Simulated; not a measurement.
# What TiAl (Pm-3m) distorts into, part 2 of 3

Aim: this structure of TiAl (Pm-3m) is to be tested for unstable modes, and one is followed downhill.

DFT LDA, scalar-relativistic, plane waves, PAW.

So far, highest frequency on the path or at a solved wavevector (cm⁻¹): step 2 (response at finite wavevector) 353. Also lowest frequency on the path (cm⁻¹): step 2 -127.

The database entry behind the starting cell lists a temperature of 1381 K, so it need not match the best structure at ambient conditions.

## Step 6: Relaxation from the frozen mode

Starting from the lowest point found, all atoms and the cell are let go, so that strain and other modes of the same symmetry can join in.

File input.yaml:

```yaml
crystal:
  lattice:
    - [-3.1242198621, 0.0, 0.0]
    - [0.0, -3.1242198621, -3.1242198621]
    - [0.0, -3.1242198621, 3.1242198621]
  atoms:
    - { symbol: Ti, position: [0.5, -0.0224018375, 0.4775981625] }
    - { symbol: Ti, position: [0.5, 0.5224018375, 0.0224018375] }
    - { symbol: Al, position: [1.0, 1.0224055934, -0.0224055934] }
    - { symbol: Al, position: [1.0, 0.4775944066, 0.5224055934] }
kpoints:
  mp_grid: { grid: [14, 10, 10] }
hamiltonian:
  xc: lda
scf:
  occupations: { method: methfessel_paxton, width: 0.2 }
output:
  forces: true
  stress: true
  eigenvalues: true
relax:
  adjacent_minimum: "off"
  f_tol: 0.002
  max_steps: 120
  cell: { stress_tol: 0.03 }
```

Command:

```sh
$ dft run input.yaml --threads 4 --pin off --max-ram 7168MiB --backend cpu --events-out ev --progress --plain --runs-dir out
```

Numbers of over 12 decimals in the logs are rounded to 6 here.

Log:

```text
[...]
Crystal: 4 atoms, lattice volume = 60.989 Å³
Basis set: ecut = 420 eV, 1195 PW (Γ)
Bands: 19, of which v1, the nominal top of the filled ones, is band 15 counted from 1 (14 counted from 0)
Symmetry: 8 space group operations
[...]
k-points: 248 of 1400
[...]
SCF iter   1: F=—  HF=-5927.535818 eV  |F-HF|=—  |Δ(HF+E_count)|=         —  Δρ=7.95e-3  dr2=5.35e-2  ethr=1.77e-3  ⟨swp⟩=5.3  Hψ=22368  notcnv=0
[...]
SCF iter   6: F=-5927.522419 eV  HF=-5927.522419 eV  |F-HF|=3.14e-8  |Δ(HF+E_count)|=   1.16e-7  S|Δr|=    0.00e0  Δρ=1.06e-5  dr2=5.25e-8  ethr=3.33e-10  ⟨swp⟩=5.7  Hψ=19863  notcnv=0
SCF 1 converged in 6 iterations: F = -5927.522419 eV  dr2 = 5.25e-8
[...]
relax step   1: F+E_penalty+E_count = -5927.52241852 eV  Δ(F+E_penalty+E_count) = +0.000e0 eV  max|allowed force component| = 1.130e-1 eV/Å  Δτ_max = 0.0000 Å  P = +0.364 GPa  Ω = 60.989 Å³  (6 SCF iters, dr2 threshold 1.00e-7 eV, accepted)
Crystal: 4 atoms, lattice volume = 61.089 Å³
Basis set: ecut = 420 eV, 1187 PW (Γ)
[...]
iter 1 solved again at ethr=7.13e-5 eV; its pass at ethr=3.10e-3 eV (dr2=2.14e-2 eV) is discarded
[...]
SCF iter   6: F=-5927.595844 eV  HF=-5927.595844 eV  |F-HF|=1.05e-8  |Δ(HF+E_count)|=   1.56e-7  S|Δr|=    0.00e0  Δρ=7.02e-6  dr2=2.92e-8  ethr=1.33e-9  ⟨swp⟩=6.0  Hψ=22026  notcnv=0
SCF 2 converged in 6 iterations: F = -5927.595844 eV  dr2 = 2.92e-8
relax step   2: F+E_penalty+E_count = -5927.59584366 eV  Δ(F+E_penalty+E_count) = -7.343e-2 eV  max|allowed force component| = 1.583e-1 eV/Å  Δτ_max = 0.0325 Å  P = +0.113 GPa  Ω = 61.089 Å³  energy of the carried Pulay correction = -3.702e-5 eV  (6 SCF iters, dr2 threshold 4.00e-7 eV, accepted)
Crystal: 4 atoms, lattice volume = 60.972 Å³
Basis set: ecut = 420 eV, 1173 PW (Γ)
[...]
SCF iter   6: F=-5927.661784 eV  HF=-5927.661784 eV  |F-HF|=1.62e-8  |Δ(HF+E_count)|=   1.83e-7  S|Δr|=    0.00e0  Δρ=9.03e-6  dr2=4.20e-8  ethr=1.33e-9  ⟨swp⟩=6.1  Hψ=23288  notcnv=0
SCF 3 converged in 6 iterations: F = -5927.661784 eV  dr2 = 4.20e-8
relax step   3: F+E_penalty+E_count = -5927.66178403 eV  Δ(F+E_penalty+E_count) = -6.594e-2 eV  max|allowed force component| = 2.120e-1 eV/Å  Δτ_max = 0.0486 Å  P = +0.645 GPa  Ω = 60.972 Å³  energy of the carried Pulay correction = +6.656e-6 eV  (6 SCF iters, dr2 threshold 4.00e-7 eV, accepted)
[... from here on, the SCF cycles and remarks between the steps are left out ...]
relax step   4: F+E_penalty+E_count = -5927.60181031 eV  Δ(F+E_penalty+E_count) = +5.997e-2 eV  max|allowed force component| = 1.165e0 eV/Å  Δτ_max = 0.1576 Å  P = +0.905 GPa  Ω = 61.550 Å³  energy of the carried Pulay correction = -2.075e-4 eV  (6 SCF iters, dr2 threshold 4.00e-7 eV, rejected (line search))
relax step   5: F+E_penalty+E_count = -5927.69123673 eV  Δ(F+E_penalty+E_count) = -2.945e-2 eV  max|allowed force component| = 1.521e-1 eV/Å  Δτ_max = 0.0303 Å  P = -0.154 GPa  Ω = 61.464 Å³  energy of the carried Pulay correction = -1.757e-4 eV  (9 SCF iters, accepted)
relax step   6: F+E_penalty+E_count = -5927.71086715 eV  Δ(F+E_penalty+E_count) = -1.963e-2 eV  max|allowed force component| = 6.583e-2 eV/Å  Δτ_max = 0.0291 Å  P = +0.108 GPa  Ω = 61.444 Å³  energy of the carried Pulay correction = -1.683e-4 eV  (5 SCF iters, dr2 threshold 4.00e-7 eV, accepted)
relax step   7: F+E_penalty+E_count = -5927.74191541 eV  Δ(F+E_penalty+E_count) = -3.105e-2 eV  max|allowed force component| = 2.188e-1 eV/Å  Δτ_max = 0.0326 Å  P = +0.178 GPa  Ω = 61.370 Å³  energy of the carried Pulay correction = -1.411e-4 eV  (6 SCF iters, dr2 threshold 4.00e-7 eV, accepted)
relax step   8: F+E_penalty+E_count = -5927.76592183 eV  Δ(F+E_penalty+E_count) = -2.401e-2 eV  max|allowed force component| = 4.535e-1 eV/Å  Δτ_max = 0.0197 Å  P = +0.301 GPa  Ω = 61.255 Å³  energy of the carried Pulay correction = -9.836e-5 eV  (6 SCF iters, dr2 threshold 4.00e-7 eV, accepted)
relax step   9: F+E_penalty+E_count = -5927.79573317 eV  Δ(F+E_penalty+E_count) = -2.981e-2 eV  max|allowed force component| = 2.981e-1 eV/Å  Δτ_max = 0.0504 Å  P = -0.074 GPa  Ω = 61.025 Å³  energy of the carried Pulay correction = -1.304e-5 eV  (6 SCF iters, dr2 threshold 4.00e-7 eV, accepted)
relax step  10: F+E_penalty+E_count = -5927.86241278 eV  Δ(F+E_penalty+E_count) = -6.668e-2 eV  max|allowed force component| = 3.936e-1 eV/Å  Δτ_max = 0.1011 Å  P = -0.640 GPa  Ω = 61.039 Å³  energy of the carried Pulay correction = -1.843e-5 eV  (6 SCF iters, dr2 threshold 4.00e-7 eV, accepted)
relax step  11: F+E_penalty+E_count = -5927.93142991 eV  Δ(F+E_penalty+E_count) = -6.902e-2 eV  max|allowed force component| = 1.186e-1 eV/Å  Δτ_max = 0.1410 Å  P = +0.483 GPa  Ω = 60.161 Å³  energy of the carried Pulay correction = +3.103e-4 eV  (6 SCF iters, dr2 threshold 4.00e-7 eV, accepted)
relax step  12: F+E_penalty+E_count = -5927.94098662 eV  Δ(F+E_penalty+E_count) = -9.557e-3 eV  max|allowed force component| = 2.561e-3 eV/Å  Δτ_max = 0.0227 Å  P = +0.033 GPa  Ω = 60.404 Å³  energy of the carried Pulay correction = +2.187e-4 eV  (5 SCF iters, dr2 threshold 4.00e-7 eV, accepted)
relax step  13: F+E_penalty+E_count = -5927.94126593 eV  Δ(F+E_penalty+E_count) = -2.793e-4 eV  max|allowed force component| = 1.969e-4 eV/Å  Δτ_max = 0.0008 Å  P = +0.003 GPa  Ω = 60.443 Å³  energy of the carried Pulay correction = +2.041e-4 eV  (4 SCF iters, dr2 threshold 2.05e-7 eV, accepted)
relax step  14: F+E_penalty+E_count = -5928.01545849 eV  Δ(F+E_penalty+E_count) = -7.419e-2 eV  max|allowed force component| = 2.244e-4 eV/Å  Δτ_max = 0.0000 Å  P = +1.452 GPa  Ω = 60.443 Å³  stress off target by 3.96e0 GPa  SCF on the basis re-selected at this cell (its energy is not comparable with the rows above)  (7 SCF iters)
relax step  15: F+E_penalty+E_count = -5928.04270779 eV  Δ(F+E_penalty+E_count) = -2.725e-2 eV  max|allowed force component| = 4.005e-4 eV/Å  Δτ_max = 0.0001 Å  P = -0.021 GPa  Ω = 61.180 Å³  energy of the carried Pulay correction = -2.994e-4 eV  (5 SCF iters, dr2 threshold 4.00e-7 eV, accepted)
relax step  16: F+E_penalty+E_count = -5928.04175795 eV  Δ(F+E_penalty+E_count) = +9.498e-4 eV  max|allowed force component| = 5.961e-3 eV/Å  Δτ_max = 0.0005 Å  P = -0.291 GPa  Ω = 61.303 Å³  energy of the carried Pulay correction = -3.557e-4 eV  (5 SCF iters, dr2 threshold 4.00e-7 eV, rejected (line search))
relax step  17: F+E_penalty+E_count = -5928.04771730 eV  Δ(F+E_penalty+E_count) = -5.010e-3 eV  max|allowed force component| = 3.269e-5 eV/Å  Δτ_max = 0.0000 Å  P = +0.074 GPa  Ω = 61.143 Å³  energy of the carried Pulay correction = -2.881e-4 eV  (8 SCF iters, accepted)
relax step  18: F+E_penalty+E_count = -5928.04774384 eV  Δ(F+E_penalty+E_count) = -2.655e-5 eV  max|allowed force component| = 6.858e-4 eV/Å  Δτ_max = 0.0001 Å  P = -0.025 GPa  Ω = 61.190 Å³  energy of the carried Pulay correction = -3.070e-4 eV  (3 SCF iters, dr2 threshold 7.84e-8 eV, accepted)
relax step  19: F+E_penalty+E_count = -5928.04775005 eV  Δ(F+E_penalty+E_count) = -6.207e-6 eV  max|allowed force component| = 5.108e-5 eV/Å  Δτ_max = 0.0001 Å  P = +0.000 GPa  Ω = 61.178 Å³  energy of the carried Pulay correction = -3.022e-4 eV  (3 SCF iters, dr2 threshold 3.15e-9 eV, accepted)
relax step  20: F+E_penalty+E_count = -5928.04875619 eV  Δ(F+E_penalty+E_count) = -1.006e-3 eV  max|allowed force component| = 2.154e-5 eV/Å  Δτ_max = 0.0000 Å  P = +0.031 GPa  Ω = 61.178 Å³  stress off target by 9.98e-2 GPa  SCF on the basis re-selected at this cell (its energy is not comparable with the rows above)  (5 SCF iters)
relax step  21: F+E_penalty+E_count = -5928.04876826 eV  Δ(F+E_penalty+E_count) = -1.207e-5 eV  max|allowed force component| = 2.762e-5 eV/Å  Δτ_max = 0.0000 Å  P = +0.002 GPa  Ω = 61.192 Å³  energy of the carried Pulay correction = -5.495e-6 eV  (3 SCF iters, dr2 threshold 2.49e-8 eV, accepted)
[...]
SCF iter   4: F=-5928.048773 eV  HF=-5928.048773 eV  |F-HF|=9.09e-13  |Δ(HF+E_count)|=  6.55e-11  S|Δr|=    0.00e0  Δρ=1.01e-7  dr2=4.20e-12  ethr=1.00e-12  ⟨swp⟩=3.8  Hψ=20156  notcnv=0
SCF 22 converged in 4 iterations: F = -5928.048773 eV  dr2 = 4.20e-12
relax step  22: F+E_penalty+E_count = -5928.04877253 eV  Δ(F+E_penalty+E_count) = -4.274e-6 eV  max|allowed force component| = 2.749e-5 eV/Å  Δτ_max = 0.0000 Å  P = +0.002 GPa  Ω = 61.192 Å³  stress off target by 7.43e-3 GPa  SCF on the basis re-selected at this cell (its energy is not comparable with the rows above)  (4 SCF iters)
[...]
SCF converged after 4 iterations
[...]
Free energy (F): -5928.048773 eV
[...]
Internal energy: -5928.050006 eV  (E = F + TS)
E sigma→0 (E₀):  -5928.049081 eV
Entropy (-TS):   0.001233 eV (0.308 meV/atom)
Fermi energy:    11.485814 eV
[...]
--- Forces (eV/Å), atoms counted from 1 ---
  atom   1  Ti     0.00000000    -0.00000212     0.00000000
  atom   2  Ti     0.00000000     0.00000212     0.00000000
  atom   3  Al     0.00000000     0.00000000     0.00002749
  atom   4  Al     0.00000000     0.00000000    -0.00002749
  max |Σ_I F_I| component: 0.00e0 eV/Å
--- Stress (GPa, compression-positive) ---
       -0.004438       0.000000       0.000000
        0.000000       0.007429       0.000000
        0.000000       0.000000       0.002823
  P = ⅓ Tr σ = 0.0019 GPa (0.019 kbar)
--- Band table (eV; the first three rows and the last of 248) ---
  k-point 0: bands = [... 11 lower, 9.4961, 10.2787, 10.4804, 10.5614, 11.2047, 12.8846, 13.3276, 13.7748]
  k-point 1: bands = [... 11 lower, 9.4344, 9.8745, 10.5884, 10.8571, 11.2029, 12.9246, 13.3602, 13.7814]
  k-point 2: bands = [... 11 lower, 9.2701, 9.6237, 10.6636, 11.1550, 11.2037, 13.0324, 13.4560, 13.7805]
  k-point 247: bands = [... 11 lower, 10.2844, 10.4905, 11.0236, 11.1199, 11.1279, 11.1958, 11.2015, 12.8889]
--- Relaxed structure (19 steps of the walk, 17 accepted, 3 SCFs on fresh bases) ---
  F+E_penalty+E_count = -5928.04877253 eV   max|allowed force component| = 2.749e-5 eV/Å   (the final SCF, on the basis selected at the relaxed cell)
  cell:  # Å, volume = 61.1915 Å³
    - [-2.763165, 0.0, 0.0]
    - [0.0, -4.003461, -2.765789]
    - [0.0, -4.003461, 2.765789]
  atoms:
    - { symbol: Ti, position: [0.5, -3.849558493362881e-7, 0.500000] }
    - { symbol: Ti, position: [0.5, 0.500000, 3.849558493917993e-7] }
    - { symbol: Al, position: [1.0, 1.000001, -8.461418997685044e-7] }
    - { symbol: Al, position: [1.0, 0.499999, 0.500001] }
```

Run time: 84 s. Hardware: 4 threads of Arm Neoverse V2, shared host; peak memory 0.55 GiB.

Relaxation path:

| step | energy less that of the first step (eV) | largest force component (eV/Å) | pressure (GPa) | volume (Å³) |
| --- | --- | --- | --- | --- |
| 1 | 0.0000 | 0.1130 | 0.36 | 60.99 |
| 2 | -0.0734 | 0.1583 | 0.11 | 61.09 |
| 3 | -0.1394 | 0.2120 | 0.64 | 60.97 |
| 4 | -0.0794 | 1.1648 | 0.91 | 61.55 |
| 5 | -0.1688 | 0.1521 | -0.15 | 61.46 |
| 6 | -0.1884 | 0.0658 | 0.11 | 61.44 |
| 7 | -0.2195 | 0.2188 | 0.18 | 61.37 |
| 8 | -0.2435 | 0.4535 | 0.30 | 61.25 |
| 9 | -0.2733 | 0.2981 | -0.07 | 61.02 |
| 10 | -0.3400 | 0.3936 | -0.64 | 61.04 |
| 11 | -0.4090 | 0.1186 | 0.48 | 60.16 |
| 12 | -0.4186 | 0.0026 | 0.03 | 60.40 |
| 13 | -0.4188 | 0.0002 | 0.00 | 60.44 |
| 14* | -0.4930 | 0.0002 | 1.45 | 60.44 |
| 15 | -0.5203 | 0.0004 | -0.02 | 61.18 |
| 16 | -0.5193 | 0.0060 | -0.29 | 61.30 |
| 17 | -0.5253 | 0.0000 | 0.07 | 61.14 |
| 18 | -0.5253 | 0.0007 | -0.03 | 61.19 |
| 19 | -0.5253 | 0.0001 | 0.00 | 61.18 |
| 20* | -0.5263 | 0.0000 | 0.03 | 61.18 |
| 21 | -0.5263 | 0.0000 | 0.00 | 61.19 |
| 22* | -0.5264 | 0.0000 | 0.00 | 61.19 |

Relaxation steps marked * repeat the geometry before them on a plane-wave basis chosen anew for their cell, so energy and pressure can jump there. Relaxation steps 4, 16 were tried and not accepted.

The run keeps the 8 symmetry operations that it works with, so distortions that break them were not tested.

```
     cell as run  before  after   change
           a (Å)   3.124  2.763  -11.6 %
           b (Å)   4.418  4.866  +10.1 %
           c (Å)   4.418  4.866  +10.1 %
           α (°)   90.00  69.28  -23.0 %
volume (Å³/atom)   15.25  15.30   +0.3 %
```

The atoms that moved most (Å, as changes of fractional coordinates times the final cell):

```
atom     dx      dy      dz  length
 Ti2  0.000   0.179   0.000   0.179
 Ti1  0.000  -0.179   0.000   0.179
 Al3  0.000   0.000   0.124   0.124
 Al4  0.000   0.000  -0.124   0.124
```

Final coordinates:

```xyz
4
Lattice="-2.7632 0.0000 0.0000 0.0000 -4.0035 -2.7658 0.0000 -4.0035 2.7658" Properties=species:S:1:pos:R:3 pbc="T T T"
Ti   -1.3816   -2.0017    1.3829
Ti   -1.3816   -2.0017   -1.3829
Al   -2.7632   -4.0035   -2.7658
Al   -2.7632   -4.0035    0.0000
```

Numbers from this step:

```yaml
pressure: 0.001938 GPa
volume_per_atom: 15.30 Å³
```

The distorted start has space group Cmmm; the relaxation ends in P4/mmm.

## Step 7: The new phase in its own primitive cell

The relaxed structure is symmetrised, reduced to its primitive cell and relaxed tightly, as its phonons need.

System of this step: TiAl (P4/mmm). Symmetry: P4/mmm, No. 123, tetragonal system. The conventional cell has a = 2.764 Å, b = 2.764 Å, c = 4.003 Å, α = 90.00°, β = 90.00°, γ = 90.00°. Nearest to Ti lie 4 Ti at 2.76 Å and 8 Al at 2.80 Å. Nearest to Al lie 4 Al at 2.76 Å and 8 Ti at 2.80 Å. Farther neighbours are not listed.

input.yaml, the sections that differ from step 6:

```yaml
crystal:
  lattice:
    - [2.7644768332, 0.0, 0.0]
    - [0.0, 2.7644768332, 0.0]
    - [0.0, 0.0, 4.0034610175]
  atoms:
    - { symbol: Ti, position: [0.5, 0.5, 0.5] }
    - { symbol: Al, position: [0.0, 0.0, 0.0] }
kpoints:
  mp_grid: { grid: [16, 16, 10] }
relax:
  adjacent_minimum: "off"
  f_tol: 0.001
  max_steps: 60
  cell: { stress_tol: 0.01 }
# hamiltonian, scf, output: as in step 6
```

Log:

```text
[...]
Crystal: 2 atoms, lattice volume = 30.596 Å³
Basis set: ecut = 420 eV, 617 PW (Γ)
Bands: 12, of which v1, the nominal top of the filled ones, is band 8 counted from 1 (7 counted from 0)
Symmetry: 16 space group operations
[...]
k-points: 270 of 2560
[...]
k-point 269: bands = [... 4 lower, 8.7684, 9.1061, 9.1061, 13.5327, 13.7295, 14.2864, 15.9606, 15.9606]
--- Relaxed structure (3 steps of the walk, 3 accepted, 1 SCFs on fresh bases) ---
[...]
cell:  # Å, volume = 30.5973 Å³
    - [2.766334, 0, 0.0]
    - [0, 2.766334, 0.0]
    - [0.0, 0.0, 3.998283]
  atoms:
    - { symbol: Ti, position: [0.5, 0.5, 0.500000] }
    - { symbol: Al, position: [0, 0, 0.0] }
[key lines of the parts left out:]
SCF converged after 4 iterations
Free energy (F): -2964.025538 eV
Fermi energy:    11.471671 eV
P = ⅓ Tr σ = -0.0085 GPa (-0.085 kbar)
```

Wall time 4.6 s (4 threads); peak memory 0.41 GiB.

(Part 2 of 3 ends here.)

[Logs are printed without paths, hosts, clocks, repeated set-up lines and the standing remarks that a program may print on its own settings, such as how far it seeks lower states.]

[Hosts, paths, dates, database ids (printed as entryN), source tags and the programs' standing remarks are cut or masked in the printed files.]
